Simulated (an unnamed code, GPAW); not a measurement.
## A script for CdTe (GLLB-SC)

These are simulated results from GPAW 26.7.0, not measurements. The cell was built from a prototype and was relaxed with r2SCAN in plane waves (unnamed code). Not every such cell is a known phase. All runs are without spin polarisation.

The symmetry is P6_3mc (No. 186, hexagonal); conventional cell a = 4.637 Å, c = 15.170 Å, 35.31 Å³ an atom. Cd is surrounded by 4 Te at 2.84 Å; Cd is surrounded by 4 Te at 2.84–2.85 Å; Te is surrounded by 4 Cd at 2.84 Å; Te is surrounded by 4 Cd at 2.84–2.85 Å.

GLLB-SC is a model potential. Its fundamental gap is the Kohn-Sham gap plus a derivative discontinuity, which the script evaluates at the band edges among the listed k points. Its total energy isn't variational and serves nothing here.

run.py reads:

```python
import json
from ase import Atoms
from gpaw import GPAW, PW, FermiDirac

atoms = Atoms(['Cd', 'Cd', 'Cd', 'Cd', 'Te', 'Te', 'Te', 'Te'],
              cell=[[4.63681221, 0.0, 0.0], [-2.3184061, 4.01559717, 0.0], [0.0, 0.0, 15.1702241]],
              scaled_positions=[[0.0, 0.0, 9.6653e-05], [0.333333333, 0.666666667, 0.250033005], [0.0, 0.0, 0.500096653], [0.666666667, 0.333333333, 0.750033005], [0.0, 0.0, 0.187270094], [0.333333333, 0.666666667, 0.437600249], [0.0, 0.0, 0.687270094], [0.666666667, 0.333333333, 0.937600249]],
              pbc=True)
calc = GPAW(mode=PW(400), xc='GLLBSC', kpts={'size': (6, 6, 2), 'gamma': True},
            occupations=FermiDirac(0.02), maxiter=100, legacy_gpaw=True, txt='gpaw.txt')
atoms.calc = calc
res = {'energy': atoms.get_potential_energy(force_consistent=True)}
res['electrons'] = calc.get_number_of_electrons()
res['k'] = calc.get_ibz_k_points().tolist()
res['levels'] = [calc.get_eigenvalues(kpt=i).tolist() for i in range(len(res['k']))]
points = [[0.0, 0.0, 0.0], [0.5, 0.0, 0.0], [0.333333, 0.333333, 0.0], [0.0, 0.0, 0.5], [0.5, 0.0, 0.5], [0.333333, 0.333333, 0.5]]
bands = calc.fixed_density(kpts=points, symmetry='off', nbands=round(res['electrons']) // 2 + 6, convergence={'bands': -2}, txt='bands.txt')
res['points'] = [bands.get_eigenvalues(kpt=i).tolist() for i in range(len(points))]
homo, lumo = bands.get_homo_lumo()
potential = calc.hamiltonian.xc.response.calculate_discontinuity_potential(homo, lumo)
res['discontinuity'] = bands.hamiltonian.xc.response.calculate_discontinuity(potential)
json.dump(res, open('results.json', 'w'))
print('free energy (eV):', round(res['energy'], 5))
```

Command: `python run.py`.

The log gpaw.txt, trimmed of paths, versions and times, then the last line on the terminal. An iter line gives the energy in eV and the logarithms of the changes of orbitals (plane waves alone) and density (c: converged):

```
___ ___ ___ _ _ _
 |   |   |_  | | | |

 | | | | | . | | | |

 |__ |  _|___|_____|  26.7.0
 |___|_|

Input parameters:
  kpts: {gamma: True,
         size: (6, 6, 2)}
  maxiter: 100
  mode: {ecut: 400.0,
         name: pw}
  occupations: {fixmagmom: False,
                name: fermi-dirac,
                width: 0.02}
  xc: GLLBSC

System changes: positions, numbers, cell, pbc, initial_charges, initial_magmoms

Initialize ...

species:
  Cd:
    name:    Cadmium
    Z:       48.0
    valence: 12
    core:    36
    charge:  0.0  # [|e|]
    compensation charges:
      type: gauss
      rc: 0.38  # [Å]
      lmax: 2
    cutoffs:
      filter: 2.12  # [Å]
      core: 2.62  # [Å]
    projectors
    | kind |    occ | energy [eV] | rcut [Å] |

    |------|--------|-------------|----------|

    |   5s |  2.000 |      -8.047 |    1.191 |

    |   5p |  0.000 |      -3.235 |    1.228 |

    |   4d | 10.000 |     -14.478 |    1.164 |

    |    s |        |      19.165 |    1.191 |

    |    p |        |      23.976 |    1.228 |

    |    d |        |      12.733 |    1.164 |

    Using partial waves for Cd as LCAO basis

  Te:
    name:    Tellurium
    Z:       52.0
    valence: 6
    core:    46
    charge:  0.0  # [|e|]
    compensation charges:
      type: gauss
      rc: 0.36  # [Å]
      lmax: 2
    cutoffs:
      filter: 2.09  # [Å]
      core: 3.17  # [Å]
    projectors
    | kind |    occ | energy [eV] | rcut [Å] |

    |------|--------|-------------|----------|

    |   5s |  2.000 |     -17.259 |    1.180 |

    |   5p |  4.000 |      -8.515 |    1.196 |

    |    s |        |       9.952 |    1.180 |

    |    p |        |      18.697 |    1.196 |

    |    d |        |       0.000 |    1.238 |

    Using partial waves for Te as LCAO basis

Reference energy: -1347255.026723  # eV

Spin-paired calculation

Convergence criteria:
 Maximum [total energy] change in last 3 cyles: 0.0005 eV / valence electron
 Maximum integral of absolute [dens]ity change: 0.0001 electrons / valence electron
 Maximum integral of absolute [eigenst]ate change: 4e-08 eV^2 / valence electron
 Maximum number of scf [iter]ations: 100
 (Square brackets indicate name in SCF output, whereas a 'c' in
 the SCF output indicates the quantity has converged.)

Symmetries present (total): 2

  ( 1  0  0)  ( 0 -1  0)
  ( 0  1  0)  (-1  0  0)
  ( 0  0  1)  ( 0  0  1)

72 k-points: 6 x 6 x 2 Monkhorst-Pack grid + [1/12,1/12,1/4]
26 k-points in the irreducible part of the Brillouin zone
       k-points in crystal coordinates                weights
   0:     0.00000000    0.00000000    0.00000000          1/72
   1:     0.00000000    0.00000000    0.50000000          1/72
   2:     0.16666667   -0.16666667    0.00000000          2/72
   3:     0.16666667   -0.16666667    0.50000000          2/72
   4:     0.16666667    0.00000000    0.00000000          4/72
   5:     0.16666667    0.00000000    0.50000000          4/72
   6:     0.16666667    0.16666667    0.00000000          2/72
   7:     0.16666667    0.16666667    0.50000000          2/72
   8:     0.33333333   -0.33333333    0.00000000          2/72
   9:     0.33333333   -0.33333333    0.50000000          2/72
          ...
  25:     0.50000000    0.50000000    0.50000000          1/72

Wave functions: Plane wave expansion
  Cutoff energy: 400.000 eV
  Number of coefficients (min, max): 5102, 5155
  Pulay-stress correction: 0.000000 eV/Ang^3 (de/decut=0.000000)
  Using FFTW library
  ScaLapack parameters: grid=1x1, blocksize=None
  Wavefunction extrapolation:
    Improved wavefunction reuse through dual PAW basis

Occupation numbers: Fermi-Dirac:
  width: 0.0200  # eV

Eigensolver
   Davidson(niter=2)

Densities:
  Coarse grid: 24*24*70 grid
  Fine grid: 48*48*140 grid
  Total Charge: 0.000000

Density mixing:
  Method: separate
  Backend: msr1
  Linear mixing parameter: 0.05
  old densities: 10
  Width of damping distribution: 1.1
  Damping of long wavelength oscillations: 20

Hamiltonian:
  XC and Coulomb potentials evaluated on a 48*48*140 grid
  Using the GLLBSC Exchange-Correlation functional
  External potential:
    NoExternalPotential

XC parameters: GLLBSC functional being used consists of
  -----------------------------------------------------------------------
  | Weight | Module     | Description                                   |

  -----------------------------------------------------------------------
  |  1.000 | SCREENING  | GGA_X_PBE_SOL with 2 nearest neighbor stencil |

  |  1.000 | RESPONSE   | eps=0.0500 eV                                 |

  |  1.000 | XC         | GGA_C_PBE_SOL with 2 nearest neighbor stencil |

  -----------------------------------------------------------------------

Total number of cores used: 1

Number of atoms: 8
Number of atomic orbitals: 52
Number of bands in calculation: 48
Number of valence electrons: 72
Bands to converge: occupied

... initialized

Initializing position-dependent things.

Density initialized from atomic densities
Creating initial wave functions:
  48 bands from LCAO basis set
Positions:
   0 Cd     0.000000    0.000000    0.001466    ( 0.0000,  0.0000,  0.0000)
   1 Cd     0.000000    2.677065    3.793057    ( 0.0000,  0.0000,  0.0000)
   2 Cd     0.000000    0.000000    7.586578    ( 0.0000,  0.0000,  0.0000)
   3 Cd     2.318406    1.338532   11.378169    ( 0.0000,  0.0000,  0.0000)
   4 Te     0.000000    0.000000    2.840929    ( 0.0000,  0.0000,  0.0000)
   5 Te     0.000000    2.677065    6.638494    ( 0.0000,  0.0000,  0.0000)
   6 Te     0.000000    0.000000   10.426041    ( 0.0000,  0.0000,  0.0000)
   7 Te     2.318406    1.338532   14.223606    ( 0.0000,  0.0000,  0.0000)

Unit cell:
           periodic     x           y           z      points  spacing
  1. axis:    yes    4.636812    0.000000    0.000000    24     0.1673
  2. axis:    yes   -2.318406    4.015597    0.000000    24     0.1673
  3. axis:    yes    0.000000    0.000000   15.170224    70     0.2167

  Lengths:   4.636812   4.636812  15.170224
  Angles:   90.000000  90.000000 120.000000

Effective grid spacing dv^(1/3) = 0.1913

iter:   1   -22.208672
iter:   2   -22.564482   -0.73  -1.29
iter:   3   -21.900771   -1.53  -1.16
iter:   4   -22.963263   -1.68  -1.50
iter:   5   -22.320971   -1.96  -1.42
iter:   6   -22.579008   -2.86  -1.78
iter:   7   -22.565253   -2.81  -2.07
iter:   8   -22.581510c  -2.72  -1.99
iter:   9   -22.638366   -3.35  -2.10
iter:  10   -22.613657   -4.49  -3.02
iter:  11   -22.592638   -4.90  -2.91
iter:  12   -22.606502c  -4.63  -2.84
iter:  13   -22.602340c  -5.95  -3.88
iter:  14   -22.600159c  -6.33  -3.80
iter:  15   -22.598159c  -7.21  -4.60c
iter:  16   -22.597996c  -7.83c -4.63c

Converged after 16 iterations.

Energy contributions relative to reference atoms: (reference = -1347255.026723)

Kinetic:       +199.447080
Potential:     -180.308601
External:        +0.000000
XC:             -39.610614
Entropy (-ST):   -0.000000
Local:           -2.125861
SIC:             +0.000000
--------------------------
Free energy:    -22.597996
Extrapolated:   -22.597996

GLLBSC response reference energy: 2.37238 eV (from HOMO)

Showing only first 2 kpts
 Kpt  Band  Eigenvalues  Occupancy
  0    34      2.37242    2.00000
  0    35      2.37242    2.00000
  0    36      3.32897    0.00000
  0    37      4.25038    0.00000

  1    34      2.25356    2.00000
  1    35      2.25356    2.00000
  1    36      4.17336    0.00000
  1    37      4.17336    0.00000

Fermi level: 2.93825

Gap: 0.957 eV
Transition (v -> c):
  (s=0, k=0, n=35, [0.00, 0.00, 0.00]) -> (s=0, k=0, n=36, [0.00, 0.00, 0.00])
No difference between direct/indirect transitions

free energy (eV): -22.598
```

The gap in the log is over the mesh alone; results.json adds the listed points. GLLB-SC gives a gap of 1.35 eV (0.957 eV Kohn-Sham over the listed points plus 0.397 eV discontinuity). On the same cell, plane-wave PBE (unnamed code, 6×6×2 k points and the special points) gives a gap of 0.68 eV and r2SCAN a gap of 1.18 eV; on shared hosts these took about 41 and 80 core-seconds on the 8-atom cell. Spin-orbit coupling, left out in all these runs, can cut or reorder the gap by tenths of an eV, up to about 1 eV with Pb or Bi.

No spin-orbit coupling is included; it can move band edges with weight on the heavy atoms by tenths of an eV.
